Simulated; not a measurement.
GdBi (NiAs-type structure)

The computed numbers are results of PBE, scalar-relativistic (collinear spin) in a plane-wave PAW code at 420 eV, Γ-centred 8×8×6 mesh, 0.05 eV Gaussian smearing; PAW files: the program's generated set soft_2.

```
Gd Bi
1.0
     4.49319    0.00000    0.00000
    -2.24659    3.89122    0.00000
     0.00000    0.00000    7.74809
Gd Bi
2 2
Direct
  0.00000 0.00000 0.00000
  0.00000 0.00000 0.50000
  0.33333 0.66667 0.25000
  0.66667 0.33333 0.75000
```

This is a trial structure: such lanthanide and actinide compounds mostly take the rock-salt structure.

Magnetic state: ferromagnetic, site spin moments Gd 6.97; Bi -0.06 μB.

The geometry was relaxed with PBE and stays fixed; the gap of the first row includes a band path, the others are on their meshes. A negative pressure means that the level wants a smaller cell.

```csv
level,k-mesh,gap (eV),P (GPa),largest spin moment (μB),f electrons (Löwdin),rough cost (core-min)
PBE,8×8×6,metal,0.0,6.97,7.16,–
```

Problem. One more run on this cell gave a gap of zero (metallic), a pressure of -0.8 GPa, a largest spin moment of 7.08 μB. Which level was it?
A. PBEsol (8×8×6)
B. r²SCAN (8×8×6, 500 eV)
C. LDA (8×8×6)

Solution. B.

Problem. One more run on this cell gave a gap of zero (metallic), a pressure of -2.4 GPa, a largest spin moment of 6.97 μB. Which level was it?
A. r²SCAN (8×8×6, 500 eV)
B. LDA (8×8×6)
C. PBEsol (8×8×6)

Solution. C.

The levels offered and not asked for:
```json
{"level": "LDA", "k-mesh": "8×8×6", "gap (eV)": "metal", "P (GPa)": "-4.0", "largest spin moment (μB)": "6.95", "f electrons (Löwdin)": "7.17", "rough cost (core-min)": "–"}
```

**Why the levels differ.**

To first order a pressure P at this geometry moves the equilibrium volume by ΔV/V ≈ P/B0, with B0 = 48 GPa from PBE's equation of state: r²SCAN −0.79/48.1 = −1.6 %, about 33.3 Å³/atom; PBEsol −2.43/48.1 = −5.1 %, about 32.2 Å³/atom; LDA −3.99/48.1 = −8.3 %, about 31.1 Å³/atom (from 33.87). These are estimates, not relaxations, and those over 6 % overshoot where the cell shrinks, since it stiffens.

The pressures rise from LDA over PBEsol to PBE. The gradient terms favour an uneven density and so weaken the binding; PBEsol's are smaller than PBE's, and LDA has none.

No row holds spin–orbit coupling, which matters for elements this heavy.

Without a U the 4f levels of Gd lie too near the Fermi level, so their share of the states there, and what hangs on it, is overstated. The run wasn't fully tested for a lower electronic state.

Levels after the first row that show no cost went on from its state.

Pressures are a third of the stress tensor's trace; costs are rough, on shared cores (Arm Neoverse N1).
